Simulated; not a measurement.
All numbers below come from DFT PBE, scalar-relativistic, plane waves, PAW. All cells share a 420 eV cutoff and Γ-centred k meshes spaced at most about 0.3 Å⁻¹ (2π included). No spin polarisation.

All energies are static (0 K, no zero-point motion).

Compare these two cells of Zn₃SeS₂, each relaxed at this level.

A.

```
Zn Se S
1.0
     3.91728    0.00000    0.00000
    -1.95864    3.39246    0.00000
     0.00000    0.00000    9.59962
Zn Se S
3 1 2
Direct
  0.00000 0.00000 0.00959
  0.66667 0.33333 0.33349
  0.33333 0.66667 0.65651
  0.00000 0.00000 0.75144
  0.66667 0.33333 0.08742
  0.33333 0.66667 0.41156
```

B.

```
Zn Se S
1.0
    -1.95879    1.95879    8.30710
     1.95879   -1.95879    8.30710
     1.95879    1.95879   -8.30710
Zn Se S
3 1 2
Direct
  0.66071 0.66071 0.00000
  0.00000 0.00000 0.00000
  0.33929 0.33929 0.00000
  0.75000 0.25000 0.50000
  0.08035 0.58035 0.50000
  0.41965 0.91965 0.50000
```

**Question.** Which placement of the atoms is lower in energy, and by how much?

**Answer.** They are level within the accuracy (3 meV/atom apart, with B the lower in these runs). The two share one framework of sites and differ in which element sits where. A has Se and S ordered on zinc blende sites, space group P3m1 (No. 156), 21.3 Å³/atom and a gap of 1.43 eV on its mesh; B has Se and S ordered on zinc blende sites, space group I-4m2 (No. 119), 21.2 Å³/atom and a gap of 1.63 eV. Counting S or Se atoms around Zn (for each partner element, those within 1.25 times its shortest distance or 1.15 times the sum of covalent radii, where it is the nearest in units of that sum or under 1.3), A and B both have Zn 4. In A, Zn on its first site is surrounded by 3 S at 2.38 Å and 1 Se at 2.48 Å; Se is surrounded by 4 Zn at 2.44–2.48 Å; S on its first site has 4 Zn at 2.36–2.38 Å; 3 more sites not described. In B, around Zn on a site of symmetry 2mm lie 2 S at 2.37 Å and 2 Se at 2.46 Å; around Se lie 4 Zn at 2.46 Å; around S lie 4 Zn at 2.37 Å; 1 more site not described. Both come from invented guesses. Shaken at random and relaxed again, A came back.

Kohn–Sham gaps at this level usually fall short of measured ones. Cells without such a test can be saddle points.
